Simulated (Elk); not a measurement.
**Band table of a virtual crystal with nuclear charges 81.35**

```
cell (Å)
  -1.9093 1.9093 1.9093
  1.9093 -1.9093 1.9093
  1.9093 1.9093 -1.9093
atom  nuclear charge  fractional position
  1  81.35  0.0000 0.0000 0.0000
```

The cell is a prototype at a set volume, not relaxed; it needn't be the stable phase.

All numbers are LDA results (scalar-relativistic) from Elk 11.2.3 (with local patches), with a Γ-centred 14×14×14 k mesh, Fermi–Dirac smearing of 0.082 eV, R·Kmax = 7.5, lmax = 8, sphere radii Z=81.35 2.60 bohr, no spin polarisation. Methods: all-electron APW+lo with Dirac cores.

Fractional nuclear charges stand for the mean of neighbouring elements (virtual-crystal approximation).

Spin–orbit coupling is left out of the bands (the Dirac cores keep it), which matters for the heavy atoms. Elk's basis wasn't converged run by run.

Path points, in fractions of the reciprocal vectors: Γ (0.000, 0.000, 0.000), H (0.500, -0.500, 0.500), N (0.000, 0.000, 0.500), P (0.250, 0.250, 0.250). The distance column jumps between branches of the path. Levels in eV from the Fermi level; bands 1 to 11, counted from the lowest band of the run. The gap is zero.

```
# k(1/Å) point b1 b2 b3 b4 b5 b6 b7 b8 b9 b10 b11
0.000 Γ -13.47 -13.47 -13.47 -13.06 -13.06 -11.06 10.09 10.09 10.09 12.43 12.43
0.165 - -13.46 -13.46 -13.45 -13.08 -13.06 -10.95 9.13 9.61 9.61 11.71 12.35
0.329 - -13.43 -13.43 -13.41 -13.11 -13.05 -10.60 7.38 8.41 8.41 10.50 12.59
0.494 - -13.39 -13.39 -13.35 -13.18 -13.06 -10.02 5.67 6.95 6.95 9.37 13.24
0.658 - -13.33 -13.33 -13.26 -13.25 -13.11 -9.21 4.19 5.51 5.51 8.40 14.20
0.823 - -13.33 -13.23 -13.23 -13.19 -13.17 -8.18 2.99 4.17 4.17 7.61 15.41
0.987 - -13.42 -13.30 -13.14 -13.14 -13.07 -6.98 2.07 2.99 2.99 6.99 13.05
1.152 - -13.50 -13.42 -13.03 -13.03 -12.98 -5.65 1.41 2.02 2.02 6.52 10.48
1.316 - -13.57 -13.53 -12.94 -12.94 -12.91 -4.31 0.98 1.29 1.29 6.20 8.26
1.481 - -13.61 -13.60 -12.87 -12.87 -12.86 -3.19 0.75 0.84 0.84 6.01 6.60
1.645 H -13.61 -13.61 -12.83 -12.83 -12.83 -2.72 0.68 0.68 0.68 5.95 5.95
1.812 - -13.60 -13.60 -12.89 -12.87 -12.84 -3.15 0.31 0.84 1.22 6.18 6.46
1.978 - -13.56 -13.53 -13.01 -12.94 -12.83 -3.97 -0.51 1.29 2.31 6.93 7.71
2.144 - -13.50 -13.42 -13.17 -13.04 -12.82 -4.75 -1.43 1.99 3.39 8.28 9.35
2.310 - -13.47 -13.34 -13.30 -13.10 -12.80 -5.37 -2.26 2.88 4.35 10.18 11.25
2.477 - -13.50 -13.49 -13.17 -13.11 -12.78 -5.80 -2.91 3.85 5.26 11.53 12.49
2.643 - -13.60 -13.55 -13.09 -13.09 -12.78 -6.05 -3.33 4.71 6.13 10.23 11.24
2.809 N -13.63 -13.58 -13.07 -13.05 -12.78 -6.14 -3.48 5.09 6.61 9.55 10.73
2.975 - -13.62 -13.56 -13.08 -13.05 -12.82 -6.89 -2.50 5.26 6.73 9.60 10.78
3.141 - -13.60 -13.52 -13.10 -13.05 -12.92 -8.08 -0.63 5.76 7.08 9.76 10.91
3.308 - -13.57 -13.47 -13.11 -13.06 -13.05 -9.14 1.56 6.55 7.65 10.05 11.14
3.474 - -13.53 -13.45 -13.21 -13.11 -13.05 -9.99 3.95 7.56 8.39 10.48 11.46
3.640 - -13.50 -13.45 -13.35 -13.09 -13.05 -10.59 6.46 8.66 9.20 11.08 11.85
3.806 - -13.48 -13.46 -13.44 -13.07 -13.06 -10.95 8.85 9.64 9.85 11.83 12.24
3.972 Γ -13.47 -13.47 -13.47 -13.06 -13.06 -11.06 10.09 10.09 10.09 12.43 12.43
4.140 - -13.47 -13.47 -13.43 -13.07 -13.07 -10.95 8.84 9.70 9.70 12.03 12.03
4.308 - -13.48 -13.48 -13.34 -13.06 -13.06 -10.58 6.61 8.42 8.42 12.16 12.16
4.475 - -13.49 -13.49 -13.22 -13.07 -13.07 -9.97 4.36 6.83 6.83 12.91 12.91
4.643 - -13.50 -13.50 -13.11 -13.07 -13.07 -9.10 2.32 5.26 5.26 14.04 14.04
4.811 - -13.50 -13.50 -13.07 -13.07 -13.06 -8.03 0.62 3.80 3.80 15.19 15.43
4.978 - -13.48 -13.48 -13.06 -13.06 -13.06 -6.87 -0.63 2.49 2.49 16.41 16.95
5.146 - -13.43 -13.43 -13.14 -13.05 -13.05 -5.85 -1.16 1.35 1.35 17.85 18.19
5.314 - -13.38 -13.38 -13.27 -13.05 -13.05 -5.37 -0.64 0.40 0.40 19.21 19.31
5.397 P -13.34 -13.34 -13.34 -13.05 -13.05 -5.33 0.01 0.01 0.01 19.56 19.56
5.481 - -13.41 -13.30 -13.30 -13.05 -13.05 -5.35 -0.34 -0.34 0.82 18.86 18.86
5.649 - -13.53 -13.25 -13.25 -13.05 -13.05 -5.43 -0.84 -0.84 2.77 16.56 16.56
5.817 - -13.58 -13.24 -13.24 -13.03 -13.03 -5.43 -1.11 -1.11 4.93 14.15 14.31
5.984 - -13.54 -13.28 -13.28 -12.98 -12.98 -5.29 -1.12 -1.12 6.88 11.84 12.23
6.152 - -13.42 -13.37 -13.37 -12.95 -12.95 -5.00 -0.90 -0.90 6.90 10.35 10.35
6.319 - -13.46 -13.46 -13.24 -12.90 -12.90 -4.53 -0.50 -0.50 5.03 8.69 8.69
6.487 - -13.54 -13.54 -13.05 -12.87 -12.87 -3.89 0.01 0.01 3.04 7.31 7.31
6.655 - -13.61 -13.61 -12.90 -12.85 -12.85 -3.14 0.48 0.48 1.41 6.32 6.32
6.822 H -13.61 -13.61 -12.83 -12.83 -12.83 -2.72 0.68 0.68 0.68 5.95 5.95
8.247 P -13.34 -13.34 -13.34 -13.05 -13.05 -5.33 0.01 0.01 0.01 19.56 19.56
8.330 - -13.39 -13.34 -13.27 -13.05 -13.05 -5.36 -0.60 0.10 0.66 19.06 19.10
8.494 - -13.49 -13.39 -13.13 -13.05 -13.05 -5.55 -1.67 0.80 2.07 16.72 16.81
8.659 - -13.56 -13.46 -13.06 -13.05 -12.98 -5.81 -2.53 2.01 3.59 14.08 14.54
8.823 - -13.60 -13.53 -13.08 -13.05 -12.86 -6.01 -3.13 3.50 5.13 11.65 12.50
8.988 - -13.63 -13.57 -13.07 -13.05 -12.79 -6.12 -3.44 4.84 6.39 9.85 10.99
9.070 N -13.63 -13.58 -13.07 -13.05 -12.78 -6.14 -3.48 5.09 6.61 9.55 10.73
```

Cost: the Elk run behind this took 24 s on one thread of Arm Neoverse N1. The command was `OMP_NUM_THREADS=1 elk`. The host was shared, so the time is rough.
